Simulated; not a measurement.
**Structure search for Sc₂GaBiO₂**

All numbers below come from DFT PBE, scalar-relativistic, plane waves, PAW. All cells share a 420 eV cutoff and Γ-centred k meshes spaced at most about 0.3 Å⁻¹ (about 0.25 or finer for metals, 2π included). No spin polarisation.

Energies over the elements count from the elements' standard structures at the same level (O₂ as a molecule), with no fitted energy shifts.

These are static total energies at zero pressure. Only the structures computed here compete, so a lower one can exist. No dispersion correction is applied, so the spacing and binding between layers, chains or molecules are poorly described (P-3m1), and this can change margins and order among such cells. Spin–orbit coupling, which can matter for Bi, is left out.

Invented guesses were relaxed alike, and ends that match in structure were merged. ΔE counts from the first row. Coordination counts O atoms around Bi, Ga and Sc (those within 1.25 times the shortest such distance or 1.15 times the sum of covalent radii; the shortest distance is added where it is long for a bond; a slash parts the counts of unlike sites).

```
#            reached from  type and space group  atoms  Å³/atom                              coordination  ΔE (meV/atom)  gap on mesh (eV)
1             random cell         P4mm (No. 99)      6     17.4    Sc 4, Ga 4 from 3.5 Å, Bi 4 from 3.6 Å              0              0.00
2             random cell        P3m1 (No. 156)      6     18.7  Sc 3/4, Ga 3 from 3.6 Å, Bi 3 from 3.8 Å            146              0.00
3             random cell      P4/mmm (No. 123)      6     18.7    Sc 4, Ga 8 from 3.8 Å, Bi 8 from 3.8 Å            158              0.00
4  SrEuP2Pt2 type (P-3m1)       P-3m1 (No. 164)      6     19.9    Sc 3, Ga 6 from 3.5 Å, Bi 6 from 3.6 Å            227              0.00
```

The lowest: Space group P4mm (No. 99), tetragonal, a = 3.814 Å, c = 7.181 Å. Sc on its first site has 4 O at 2.13 Å, 1 Bi at 3.20 Å, 4 Sc at 3.26 Å and 4 Ga at 3.33 Å; Sc on its second site has 4 O at 2.10 Å, 4 Sc at 3.26 Å, 1 Ga at 3.40 Å and 4 Bi at 3.45 Å; around Ga lie 4 Bi at 2.97 Å and 5 Sc at 3.33–3.40 Å; Bi has 4 Ga at 2.97 Å, 1 Sc at 3.20 Å and 4 Sc at 3.45 Å; O is surrounded by 4 Sc at 2.10–2.13 Å and 4 O at 2.70 Å. Its energy over the elements is −2.03 eV/atom. It lies below the elements, which doesn't yet make it stable against other compounds or structures. An observed structure of this formula, if there is one, may be missing.

```xyz
6
Lattice="3.8138 0.0000 0.0000 0.0000 3.8138 0.0000 0.0000 0.0000 7.1808" Properties=species:S:1:pos:R:3 pbc="T T T"
Sc    0.0000    0.0000    4.7386
Sc    1.9069    1.9069    6.5675
Ga    1.9069    1.9069    2.7828
Bi    0.0000    0.0000    1.5386
O     1.9069    0.0000    5.6802
O     0.0000    1.9069    5.6802
```

The second: Space group P3m1 (No. 156), trigonal, a = 3.463 Å, c = 10.777 Å. Sc on its first site is surrounded by 3 O at 2.12 Å, 3 Ga at 3.01 Å and 9 Sc at 3.46–3.50 Å; Ga is surrounded by 3 Sc at 3.01 Å, 3 Bi at 3.04 Å, 6 Ga at 3.46 Å and 3 O at 3.57 Å; Bi is surrounded by 3 Ga at 3.04 Å, 1 Sc at 3.37 Å, 6 Bi at 3.46 Å and 3 O at 3.79 Å; around O on its first site lie 3 Sc at 2.01 Å, 3 O at 3.06 Å, 6 O at 3.46 Å, 3 Sc at 3.62 Å and 3 Bi at 3.79 Å; 2 more sites not described. Counting O atoms around Bi, Ga and Sc, the first has Sc 4, Ga 4 from 3.5 Å, Bi 4 from 3.6 Å and the second has Sc 3/4, Ga 3 from 3.6 Å, Bi 3 from 3.8 Å. Cells relaxed within their symmetry can be saddle points. Some types were kept out of the candidates beforehand, so the set may lack a known form.
